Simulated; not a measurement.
A crystal relaxed with r2SCAN in a plane-wave code has space group P-4m2 (No. 115) and a = 4.471 Å, c = 6.373 Å.

```tsv
atom	site	x	y	z
Zn	1a	0.0000	0.0000	0.0000
Xx	2g	0.0000	0.5000	0.2283
Hg	1c	0.5000	0.5000	0.5000
```

With r2SCAN the gap is 0.47 eV and direct, at Γ. The HSE06 gap is direct at Γ: 0.91 eV. Meshes: r2SCAN 6×6×4, HSE06 4×4×4.

Problem. Which element is Xx?
A. Se
B. O
C. S
D. Te

Solution. D. Xx is Te: ZnHgTe2, ordered on the zincblende lattice (P-4m2) with 4 atoms a cell. Zn has 4 Te at 2.67 Å; Te has 2 Zn at 2.67 Å and 2 Hg at 2.83 Å; Hg has 4 Te at 2.83 Å.

No spin polarisation. The prototype was imposed, so other structures may be more stable.

Spin-orbit coupling is left out; in compounds of Pb, Bi, Tl or Hg it can lower a gap by up to about 1 eV, split its edges or invert the bands.

The meshes of the hybrids are coarse, so their gaps aren't converged to the digits shown.

Run times: 5 timed runs behind this (inputs of 4 atoms) took 14 s to 3.7 min of wall time each (median 36 s), on 2 threads (processor not recorded). Among them: r2SCAN single point, 18 s; HSE06 single point, 3.7 min. Each time covers all that its run computed. The program was a development build.
